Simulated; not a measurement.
# Trial structures of Li2ZnO2: starts and ends

Computed with DFT PBE, scalar-relativistic, plane waves, PAW. Settings: cutoff 420 eV, Γ-centred meshes spaced at most about 0.3 Å⁻¹ (2π included), Gaussian smearing. No spin polarisation in the final relaxations.

Each guess was relaxed in cell and atoms at zero pressure, within the symmetry of its start. Temperature and zero-point effects are left out. Coordination counts O atoms around Li and Zn (those within 1.25 times the shortest such distance or 1.15 times the sum of covalent radii, 1.27 where that leaves under three; a plus sign parts nearer from farther groups; the shortest distance is added where it exceeds 1.18 times the sum of covalent radii; a slash parts the counts of unlike sites).

| guess | made from | start group | V start (Å³/atom) | end group | V end (Å³/atom) | coordination at the end | gap on mesh (eV) | E over the lowest end (meV/atom) |
| --- | --- | --- | --- | --- | --- | --- | --- | --- |
| 1 | random cell | Pn-3m | 11.4 | Pn-3m | 10.3 | Li 6 from 2.3 Å, Zn 4 | 1.27 | 692 |
| 2 | LiNd2Si2 type | P4/mbm | 13.3 | ? | ? | ? | ? | ? |
| 3 | Nd2SeO2 type | P-3m1 | 10.4 | P-3m1 | 9.0 | Li 4, Zn 6 | 2.93 | 0 |
| 4 | random cell | P4/mmm | 11.9 | P4/mmm | 18.3 | Li 2/8 from 3.1 Å, Zn 2 | 1.36 | 722 |
| 5 | CeMg2Si2 type | P4/mmm | 12.1 | P4/mmm | 8.9 | Li 4, Zn 8 from 2.4 Å | 0.31 | 609 |
| 6 | CdN2Cl2 type | Cmmm | 14.6 | Cmmm | 13.7 | Li 4, Zn 2 | 1.10 | 393 |

Guess 2 as it starts:

```cif
data_structure
_symmetry_space_group_name_H-M 'P 1'
_symmetry_Int_Tables_number 1
_cell_length_a 6.1518
_cell_length_b 6.1518
_cell_length_c 3.5164
_cell_angle_alpha 90.000
_cell_angle_beta 90.000
_cell_angle_gamma 90.000
_cell_volume 133.07
loop_
_atom_site_label
_atom_site_type_symbol
_atom_site_fract_x
_atom_site_fract_y
_atom_site_fract_z
_atom_site_occupancy
Li1 Li 0.68120 0.18120 0.50000 1
Li2 Li 0.31880 0.81880 0.50000 1
Li3 Li 0.18120 0.31880 0.50000 1
Li4 Li 0.81880 0.68120 0.50000 1
Zn1 Zn 0.50000 0.50000 0.00000 1
Zn2 Zn 0.00000 0.00000 0.00000 1
O1 O 0.11420 0.61420 0.00000 1
O2 O 0.88580 0.38580 0.00000 1
O3 O 0.61420 0.88580 0.00000 1
O4 O 0.38580 0.11420 0.00000 1
```

Question: Fill in the missing row: what does this guess relax into, and where does it rank?

Answer: It ends in space group P4/mbm (No. 127), with a = 5.614 Å, c = 2.924 Å, 9.2 Å³/atom and a gap of 0.06 eV. It lies 271 meV/atom over the lowest end, above guess 3 and below guess 6. Counting O atoms around Li and Zn, this end has Li 2+4, Zn 4 and the lowest (guess 3) has Li 4, Zn 6.

```yaml
crystal:
  lattice:
    - [5.61356, 0.00000, 0.00000]
    - [0.00000, 5.61356, 0.00000]
    - [0.00000, 0.00000, 2.92416]
  atoms:
    - { symbol: Li, position: [0.63522, 0.13522, 0.50000] }
    - { symbol: Li, position: [0.36478, 0.86478, 0.50000] }
    - { symbol: Li, position: [0.13522, 0.36478, 0.50000] }
    - { symbol: Li, position: [0.86478, 0.63522, 0.50000] }
    - { symbol: Zn, position: [0.50000, 0.50000, 0.00000] }
    - { symbol: Zn, position: [0.00000, 0.00000, 0.00000] }
    - { symbol: O, position: [0.18590, 0.68590, 0.00000] }
    - { symbol: O, position: [0.81410, 0.31410, 0.00000] }
    - { symbol: O, position: [0.68590, 0.81410, 0.00000] }
    - { symbol: O, position: [0.31410, 0.18590, 0.00000] }
```

Formation energies are uncorrected and refer to the elements' standard structures at the same level (O₂ as a molecule).

Question: Is the lowest end bound against the elements?

Answer: Yes: its formation energy is −1.626 eV/atom. It lies below the elements, which doesn't yet make it stable against other compounds or structures.

Weakly bound directions are ill-defined at this level, which has no dispersion term (Cmmm), and this can change margins and order among such cells. Kohn–Sham gaps at this level usually fall short of measured ones. A magnetic state wasn't ruled out in cells without spin, among them P4/mmm at 8.9 Å³/atom. Cells relaxed within their symmetry can be saddle points; a later kick test found a lower structure for Li2ZnO2 Pn-3m. A lower structure may well exist outside this small set. Some structure types and database cells were kept out of the candidates from the start, so a known form may be missing.

Run times: 6 of the runs behind this (PBE cell relaxation; inputs of 5 to 10 atoms) needed 5 to 44 s of wall time each (median 12 s), on one thread of Intel Xeon 6975P-C (Granite Rapids). Launch command: `dft run input.yaml --threads 1 --pin off --max-ram 2560MiB --backend cpu --events-out ev --progress --plain --runs-dir out`. The hosts were shared, so the times are rough. The program was a development build.
